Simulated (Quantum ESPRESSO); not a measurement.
A Quantum ESPRESSO 7.5 run (PBEsol) on a crystal of composition MoS2 lists these optical modes at the zone centre:

```
symmetry  cm⁻¹  components     active in
      A2   282           1         Raman
      B2   284           1  IR and Raman
      B1   381           1  IR and Raman
      A1   384           1  IR and Raman
      A1   406           1  IR and Raman
      B2   468           1  IR and Raman
```

**Question.** How many atoms does the primitive cell hold, does the slab have a centre of inversion, and what is its point group?

**Answer.** 6 optical and 3 acoustic modes make 3 atoms. No label carries g or u, so there is no centre of inversion. The point group is mm2 (space group Amm2, No. 38).

The cell:

```
Mo S
1.0
     3.19160    0.00000    0.00000
    -1.59580    2.72651    0.00000
     0.00000    0.00000   20.00000
Mo S
1 2
Direct
  0.33277 0.66554 0.50000
  0.66695 0.33389 0.57743
  0.66695 0.33389 0.42257
```

Caveat: on a mesh that holds Γ this program's dielectric tensor can be off by some percent beyond the error of the mesh.

Run time: the PBEsol phonon run behind this took 79 min of wall time on 4 MPI ranks of Intel Xeon Platinum 8375C (Ice Lake). The host was shared with other jobs.
